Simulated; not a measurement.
Computed with DFT PBE, scalar-relativistic, plane waves, PAW. Several structures of Sn3P2 were relaxed, and the powder pattern of one of them was computed from 10° to 70° in 2θ (λ = 1.5406 Å; lines under 1 % are left out).

Cu Kα1 powder pattern (kinematic, no thermal factors).
```json
{"2θ (°)": "18.96", "relative intensity": "49"}
{"2θ (°)": "23.27", "relative intensity": "6"}
{"2θ (°)": "26.94", "relative intensity": "64"}
{"2θ (°)": "33.15", "relative intensity": "24"}
{"2θ (°)": "38.47", "relative intensity": "100"}
{"2θ (°)": "43.22", "relative intensity": "12"}
{"2θ (°)": "45.44", "relative intensity": "2"}
{"2θ (°)": "47.59", "relative intensity": "18"}
{"2θ (°)": "51.67", "relative intensity": "14"}
{"2θ (°)": "55.53", "relative intensity": "17"}
{"2θ (°)": "59.22", "relative intensity": "7"}
{"2θ (°)": "61.01", "relative intensity": "1"}
{"2θ (°)": "62.78", "relative intensity": "23"}
{"2θ (°)": "66.22", "relative intensity": "3"}
{"2θ (°)": "69.58", "relative intensity": "33"}
```

Question: Which structure gives it?
A.

Space group P-3m1 (No. 164). a = 3.969 Å, b = 3.969 Å, c = 9.074 Å, α = 90.00°, β = 90.00°, γ = 120.00°
```json
{"atom": "Sn", "site": "2d", "symmetry": "3m.", "x": "0.6667", "y": "0.3333", "z": "0.3544"}
{"atom": "Sn", "site": "1a", "symmetry": "-3m.", "x": "0.0000", "y": "0.0000", "z": "0.0000"}
{"atom": "P", "site": "2d", "symmetry": "3m.", "x": "0.3333", "y": "0.6667", "z": "0.1905"}
```

B.

Space group R-3c:H (No. 167). a = 7.312 Å, b = 7.312 Å, c = 17.238 Å, α = 90.00°, β = 90.00°, γ = 120.00°
```csv
atom,site,symmetry,x,y,z
Sn,18e,.2,0.2830,0.0000,0.2500
P,12c,3.,0.3333,0.6667,0.0304
```

C.

Space group Pn-3m:1 (No. 224). a = 6.614 Å, b = 6.614 Å, c = 6.614 Å, α = 90.00°, β = 90.00°, γ = 90.00°
```json
{"atom": "Sn", "site": "6d", "symmetry": "-42.m", "x": "0.0000", "y": "0.5000", "z": "0.5000"}
{"atom": "P", "site": "4b", "symmetry": ".-3m", "x": "0.2500", "y": "0.2500", "z": "0.2500"}
```

Answer: C. Its strongest line, at 2θ = 38.47°, has d = λ/(2 sin θ) = 2.338 Å and is the (2 2 0) reflection of the conventional Pn-3m cell with a = 6.614 Å. The others have their strongest lines at 32.7° (A); 28.9° (B).

The cells needn't be stable.
